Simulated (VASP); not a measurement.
YN:

```xyz
2
Lattice="0.0000 2.6337 2.7549 2.6337 0.0000 2.7549 2.6337 2.6337 0.0000" Properties=species:S:1:pos:R:3 pbc="T T T"
Y     0.0000    0.0000    0.0000
N     1.3169    1.3169    1.3774
```

The cell was built by a generator and needn't be a form met in nature.

The cell isn't the ideal one: uniaxial_z strain +4.6%.

Base run:

* Program: VASP 6.6.1
* Functional: PBE
* Potentials or basis: VASP PAW PBE potentials, release 64 (Y_sv, N)
* Cutoff: 520 eV
* k mesh: 8 × 8 × 8
* Occupations: fermi-dirac, width 0.02 eV
* Spin: no spin polarisation

Its results: band gap on the k mesh 1.90 eV, indirect (least direct gap 2.09 eV); pressure -4.2 GPa.

Task: The run is repeated on the same cell with these changes: functional from PBE to r2SCAN; occupations from fermi-dirac, width 0.02 eV to gaussian, width 0.01 eV. What comes out?

Result: Band gap on the k mesh 2.36 eV, indirect (least direct gap 2.45 eV); pressure -5.0 GPa.

Caveats: the PAW data sets were made with another functional, which shifts forces and pressure a little (some runs).

A k mesh can miss the band edges.

Not every run made on this cell is shown here.

Wall time of the runs with 2 atoms in the input: PBE single point, 38 s; r2SCAN single point, 3.5 min. They ran on one MPI rank of Intel Xeon Platinum 8488C (Sapphire Rapids). Launch command: `mpirun -np 1 vasp_std > vasp.out`. This isn't a like-for-like benchmark. The hosts were shared with other jobs.
